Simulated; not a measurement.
# NiF2, rutile type: two electronic states of one cell

Aim: solve NiF2, rutile type (a borrowed structure type, volume estimated) from each of its saved states, at one geometry and mesh, and see which is lowest and how they differ.

Program: an electronic-structure code. Level of theory: DFT, PBEsol, with U_eff = 4.14 eV on Ni d, plane waves, PAW. These are calculated values, not measurements.

## Step 1: The cell

The structure is tetragonal, space group P4_2/mnm (No. 136). Conventional cell: a = 4.625 Å, b = 4.625 Å, c = 3.040 Å, α = 90.00°, β = 90.00°, γ = 90.00°. Ni (site symmetry mmm) has 6 F at 1.99 Å as nearest neighbours. F (site symmetry m2m) is surrounded by 3 Ni at 1.99 Å.

Its coordinates follow in the input file.

The states: A, Ni1 up, Ni2 up (collinear spin); B, Ni1 up, Ni2 down (collinear spin). Each run reads its own saved solution as saved_state.

## Step 2: State A: the run

input.yaml reads:

```yaml
crystal:
  lattice:
    - [4.62509944, 0.0, 0.0]
    - [0.0, 4.62509944, 0.0]
    - [0.0, 0.0, 3.04031687]
  atoms:
    - { symbol: Ni, position: [0.0, 0.0, 0.0], spin: 2.0 }
    - { symbol: Ni, position: [0.5, 0.5, 0.5], spin: 2.0 }
    - { symbol: F, position: [0.304, 0.304, 0.0] }
    - { symbol: F, position: [0.696, 0.696, 0.0] }
    - { symbol: F, position: [0.804, 0.196, 0.5] }
    - { symbol: F, position: [0.196, 0.804, 0.5] }
kpoints:
  mp_grid: { grid: [5, 5, 8], shift: [0, 0, 0] }
magnetization:
  spin_polarized: true
scf:
  occupations: { method: fermi_dirac }
  lower_state_search: "off"
  max_iter: 200
hamiltonian:
  pseudopotentials: { kind: paw }
  xc: pbesol
  hubbard:
    projectors: all-electron-ortho-atomic
    sites: [{ species: Ni, l: d, u_eff: 4.14 }]
basis:
  ecutwfc: 420
  fft_grid_basis: typed
output:
  forces: true
  stress: true
  eigenvalues: true
  bader: true
  populations: true
  elf: true
  write_potential: true
  volumetric_format: npy
  dos:
    e_range: [-12, 8]
    de: 0.05
    projected: { site_lists: { F: [F], Ni: [Ni] } }
checkpoint:
  read: saved_state
```

Standard output, shortened:

```text
Warning: checkpoint.read: basis.xc_grid differs: saved 1, current 2 (points along each axis for each point of the dense box; where the key is left out runs that use forces, runs that use the stress, dielectric runs by a finite field, finite-displacement phonons, runs of [...]
Warning: RAYON_NUM_THREADS=1 ignored (pool sized by the plan → 1); use --threads N
Ni: projections on atomic orbitals take those of the free atom [Ne] 3s2 3p6 3d8 4s2, of charge +0.00 (hamiltonian.pseudopotentials.projection_atoms); the dataset's partial waves leave at most 1.6e-6 of an orbital's norm unspanned inside its sphere
F: projections on atomic orbitals take those of the free atom [He] 2s2 2p5, of charge +0.00 (hamiltonian.pseudopotentials.projection_atoms); the dataset's partial waves leave at most 1.6e-8 of an orbital's norm unspanned inside its sphere
[...]
Pseudopotentials: kind: paw
Pseudopotential: Ni, paw, valence charge 18, recommended cutoff 420 eV (normal), Ni.paw
Pseudopotential: F, paw, valence charge 7, recommended cutoff 420 eV (normal), F.paw
Functional definition: PBEsol
[...]
Crystal: 6 atoms, lattice volume = 65.037 Å³
Basis set: ecut = 420 eV, 1251 PW (Γ), exchange–correlation on 64×64×48 points (8 copies of the dense FFT grid, shifted against one another)
Bands: 41, of which v1, the nominal top of the filled ones, is band 32 counted from 1 (31 counted from 0)
Symmetry: 16 space group operations
Space group: P42/mnm (ITA 136), of the structure as read, at distance tolerance 4.0e-5 Å
[...]
Per-site moments (μB) at R_I (Å): [(1.722520681441961, 0.8202261457636747), (1.7225206814419587, 0.8202261457636748), (0.1002731859242678, 0.8202261457636747), (0.10027318592426783, 0.8202261457636749), (0.10027318592426789, 0.8202261457636748), (0.10027318592426791, 0.8202261457636748)]
Free energy (F): -14809.096290 eV
[...]
E sigma→0 (E₀):  -14809.096290 eV
Entropy (-TS):   -0.000000 eV (-0.000 meV/atom)
Fermi energy:    7.726215 eV
[...]
--- Forces (eV/Å), atoms counted from 1 ---
  atom   1  Ni     0.00000000    -0.00000000     0.00000000
  atom   2  Ni     0.00000000     0.00000000     0.00000000
  atom   3  F     -0.05474716    -0.05474716     0.00000000
  atom   4  F      0.05474716     0.05474716     0.00000000
  atom   5  F     -0.05474716     0.05474716     0.00000000
  atom   6  F      0.05474716    -0.05474716     0.00000000
[...]
--- Stress (GPa, compression-positive) ---
        3.138911       0.000000       0.000000
        0.000000       3.138911       0.000000
        0.000000       0.000000       4.766247
  P = ⅓ Tr σ = 3.6814 GPa (36.814 kbar)
--- Band table (eV; the first three rows and the last of 60) ---
[...]
Occupation matrices written to <dir>
--- Löwdin populations: 6 sites ---
  site symbol       q [e]    m [muB]
     0     Ni     16.6561     1.7446
     1     Ni     16.6561     1.7446
     2      F      7.6201     0.1261
     3      F      7.6201     0.1261
     4      F      7.6201     0.1261
     5      F      7.6201     0.1261
  spilling = 0.003241 (of n_electrons = 64.000000)
--- Bader charges: 6 sites ---
  site symbol  charge [e]  shift [e]    m [muB]
     0     Ni      1.4338     0.0070     1.7806
     1     Ni      1.4338     0.0070     1.7806
     2      F     -0.7169     0.0035     0.1097
     3      F     -0.7169     0.0035     0.1097
     4      F     -0.7169     0.0035     0.1097
     5      F     -0.7169     0.0035     0.1097
  estimated error of the sums over rays = 2.0e-4 e
```

It took 39 s on 1 thread of an x86-64 CPU, shared host; peak memory 0.5 GiB.

## Step 3: State A: levels and charges

States per cell by energy window, from dos.tsv and pdos.tsv (tetrahedra; eV from the Fermi level):

```
from    to  total    up  down   F p  Ni d
-9.0  -8.0   0.68  0.66  0.02  0.40  0.24
-8.0  -7.0   4.86  3.49  1.37  2.95  1.65
-7.0  -6.0   4.86  2.69  2.17  3.38  1.30
-6.0  -5.0   7.58  3.26  4.33  5.52  1.92
-5.0  -4.0   6.83  3.75  3.09  3.54  3.21
-4.0  -3.0   6.74  4.69  2.05  3.70  2.96
-3.0  -2.0   7.83  2.87  4.98  2.91  4.86
-2.0  -1.0   0.61  0.60  0.01  0.37  0.24
-1.0   0.0   0.00  0.00  0.00  0.00  0.00
 0.0   1.0   0.00  0.00  0.00  0.00  0.00
 1.0   2.0   0.71  0.00  0.71  0.03  0.66
 2.0   3.0   3.29  0.00  3.29  0.42  2.79
 3.0   4.0   0.10  0.06  0.04  0.01  0.00
 4.0   5.0   0.29  0.17  0.12  0.03  0.00
```

On the mesh the valence top lies at -1.56 eV and the conduction bottom at 1.65 eV on this scale.

Gathered by element (positive charge: electrons given up): Löwdin charges also hold the electrons that the projection spills.

```
element  atoms  Bader charge (e)  Bader volume (Å³)  Löwdin charge (e)  Bader moment, size (μB)
     Ni      2             +1.43                8.8              +1.35                     1.78
      F      4             -0.72               11.9              -0.62                     0.11
```

The Löwdin projection spills 0.3 % of the electrons and depends on the orbitals chosen; where it disagrees with Bader's partition, neither is an observable.

Eigenvalues of the corrected shells' occupation matrices:

```
atom  shell  spin               eigenvalues
 Ni1      d    up  1.00 1.00 1.00 1.00 1.00
 Ni1      d  down  0.12 0.12 1.00 1.00 1.00
 Ni2      d    up  1.00 1.00 1.00 1.00 1.00
 Ni2      d  down  0.12 0.12 1.00 1.00 1.00
```

The main site moments: Ni1 up, Ni2 up.

## Step 4: State B: the run

Changes to input.yaml since step 2:

```diff
@@ -7,3 +7,3 @@
     - { symbol: Ni, position: [0.0, 0.0, 0.0], spin: 2.0 }
-    - { symbol: Ni, position: [0.5, 0.5, 0.5], spin: 2.0 }
+    - { symbol: Ni, position: [0.5, 0.5, 0.5], spin: -2.0 }
     - { symbol: F, position: [0.304, 0.304, 0.0] }
@@ -14,2 +14,16 @@
   mp_grid: { grid: [5, 5, 8], shift: [0, 0, 0] }
+  band_path:
+    path:
+      - [0.0, 0.0, 0.0]
+      - [0.0, 0.5, 0.0]
+      - [0.5, 0.5, 0.0]
+      - [0.0, 0.0, 0.0]
+      - [0.0, 0.0, 0.5]
+      - [0.0, 0.5, 0.5]
+      - [0.5, 0.5, 0.5]
+      - [0.0, 0.0, 0.5]
+      - [0.0, 0.5, 0.0]
+      - [0.0, 0.5, 0.5]
+      - [0.5, 0.5, 0.0]
+    npoints: 6
 magnetization:
```

Standard output, shortened:

```text
Warning: checkpoint.read: basis.xc_grid differs: saved 1, current 2 (points along each axis for each point of the dense box; where the key is left out runs that use forces, runs that use the stress, dielectric runs by a finite field, finite-displacement phonons, runs of [...]
Warning: RAYON_NUM_THREADS=1 ignored (pool sized by the plan → 1); use --threads N
Ni: projections on atomic orbitals take those of the free atom [Ne] 3s2 3p6 3d8 4s2, of charge +0.00 (hamiltonian.pseudopotentials.projection_atoms); the dataset's partial waves leave at most 1.6e-6 of an orbital's norm unspanned inside its sphere
F: projections on atomic orbitals take those of the free atom [He] 2s2 2p5, of charge +0.00 (hamiltonian.pseudopotentials.projection_atoms); the dataset's partial waves leave at most 1.6e-8 of an orbital's norm unspanned inside its sphere
[...]
[... 2 set-up lines as earlier in the session ...]
[...]
  atom   4  F      0.07462183     0.07462183     0.00000000
  atom   5  F     -0.07461812     0.07461812     0.00000000
  atom   6  F      0.07461812    -0.07461812     0.00000000
[...]
--- Stress (GPa, compression-positive) ---
        2.899679      -0.000029       0.000000
       -0.000029       2.899679       0.000000
        0.000000       0.000000       3.898284
  P = ⅓ Tr σ = 3.2325 GPa (32.325 kbar)
--- Band table (eV; the first three rows and the last of 90) ---
[...]
Occupation matrices written to <dir>
--- Löwdin populations: 6 sites ---
  site symbol       q [e]    m [muB]
     0     Ni     16.6655     1.7191
     1     Ni     16.6655    -1.7191
     2      F      7.6158    -0.0438
     3      F      7.6158    -0.0438
     4      F      7.6158     0.0438
     5      F      7.6158     0.0438
  spilling = 0.003213 (of n_electrons = 64.000000)
--- Bader charges: 6 sites ---
  site symbol  charge [e]  shift [e]    m [muB]
     0     Ni      1.4265     0.0070     1.7470
     1     Ni      1.4265     0.0070    -1.7470
     2      F     -0.7132     0.0035    -0.0371
     3      F     -0.7132     0.0035    -0.0371
     4      F     -0.7132     0.0035     0.0371
     5      F     -0.7132     0.0035     0.0371
  estimated error of the sums over rays = 1.9e-4 e
```

It took 50 s on 1 thread of an x86-64 CPU, shared host; peak memory 0.61 GiB.

## Step 5: What state B looks like

Counts of states in windows (eV from the Fermi level; tetrahedra), total and projected:

```
from    to  total    up  down   F p  Ni d
-9.0  -8.0   0.53  0.27  0.27  0.34  0.15
-8.0  -7.0   5.46  2.73  2.73  3.30  1.87
-7.0  -6.0   4.84  2.42  2.42  3.33  1.36
-6.0  -5.0   6.94  3.47  3.47  5.25  1.54
-5.0  -4.0   6.99  3.49  3.49  3.83  3.10
-4.0  -3.0   7.56  3.78  3.78  3.68  3.80
-3.0  -2.0   7.59  3.79  3.79  2.97  4.53
-2.0  -1.0   0.09  0.05  0.05  0.05  0.04
-1.0   0.0   0.00  0.00  0.00  0.00  0.00
 0.0   1.0   0.00  0.00  0.00  0.00  0.00
 1.0   2.0   0.01  0.00  0.00  0.00  0.01
 2.0   3.0   3.99  1.99  2.00  0.47  3.42
 3.0   4.0   0.10  0.05  0.05  0.01  0.00
 4.0   5.0   0.30  0.15  0.15  0.03  0.00
 5.0   6.0   0.51  0.25  0.25  0.06  0.01
```

On the mesh the valence top lies at -1.89 eV and the conduction bottom at 1.93 eV on this scale.

Gathered by element (positive charge: electrons given up): Löwdin charges also hold the electrons that the projection spills.

```
element  atoms  Bader charge (e)  Bader volume (Å³)  Löwdin charge (e)  Bader moment, size (μB)
     Ni      2             +1.43                8.8              +1.33                     1.75
      F      4             -0.71               11.9              -0.62                     0.04
```

The Löwdin projection spills 0.3 % of the electrons and depends on the orbitals chosen; where it disagrees with Bader's partition, neither is an observable.

Eigenvalues of the corrected shells' occupation matrices:

```
atom  shell  spin               eigenvalues
 Ni1      d    up  0.99 1.00 1.00 1.00 1.00
 Ni1      d  down  0.12 0.13 1.00 1.00 1.00
 Ni2      d    up  0.12 0.13 1.00 1.00 1.00
 Ni2      d  down  0.99 1.00 1.00 1.00 1.00
```

The main site moments: Ni1 up, Ni2 down.

## Step 6: Comparison

```
state  free energy (meV/atom)  largest site moment (μB)  size of the net moment (μB/cell)  gap (eV)  pressure (GPa)  largest force (eV/Å)  SCF cycles
    A                    11.1                      1.72                              4.00      3.21             3.7                  0.08           9
    B                     0.0                      1.70                              0.00      3.78             3.2                  0.11          11
```

**Reading.** State B wins by 11.1 meV per atom over A. Gaps that take in a band path and gaps read on the mesh alone aren't sampled alike. Every run converged, so convergence alone does not show that a state is the lowest.

Caveats: gaps of Fe, Co and Ni magnets can come out low on these datasets.
